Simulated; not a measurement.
# How far is this BRu from the hull?

The calculation used an electronic-structure code, DFT PBE, scalar-relativistic, plane waves, PAW. Settings: cutoff 420 eV, Γ-centred meshes spaced at most about 0.3 Å⁻¹, and about 0.25 Å⁻¹ or finer for metals (2π included), Gaussian smearing. No spin polarisation.

Energies over the elements count from the elements' standard structures at the same level, with no fitted energy shifts.

All energies are static (0 K, no zero-point motion).

The competitors are the elements and 4 reference phases of this chemical system (from databases or known types: B2Ru, B3Ru2, B3Ru7, B8Ru11), relaxed at the same level; other known phases may be missing.

The candidate was reached from: CuSn type (P6_3/mmc).

```cif
data_structure
_symmetry_space_group_name_H-M 'P 1'
_symmetry_Int_Tables_number 1
_cell_length_a 3.4032
_cell_length_b 3.4032
_cell_length_c 4.0707
_cell_angle_alpha 90.000
_cell_angle_beta 90.000
_cell_angle_gamma 120.000
_cell_volume 40.83
loop_
_atom_site_label
_atom_site_type_symbol
_atom_site_fract_x
_atom_site_fract_y
_atom_site_fract_z
_atom_site_occupancy
B1 B 0.00000 0.00000 0.00000 1
B2 B 0.00000 0.00000 0.50000 1
Ru1 Ru 0.33333 0.66667 0.25000 1
Ru2 Ru 0.66667 0.33333 0.75000 1
```

Task: Where does it stand against these competitors?

Result: Not stable. Its formation energy is -0.159 eV/atom. The lowest competing mixture at this composition is this:

```json
{"phase": "Ru", "space group": "-", "source": "element", "share of atoms": "0.1667", "ΔE_f (eV/atom)": "0.000"}
{"phase": "B3Ru2", "space group": "P6_3/mmc (No. 194)", "source": "COD", "share of atoms": "0.8333", "ΔE_f (eV/atom)": "-0.330"}
```

The mixture lies at -0.275 eV/atom, and the candidate lies 116 meV/atom above it. The candidate matches no cell in the subsets of the Crystallography Open Database and the Materials Project at hand. It is metastable at best. Whether it is a true minimum wasn't tested by phonons. It has the anti-nickel arsenide type.
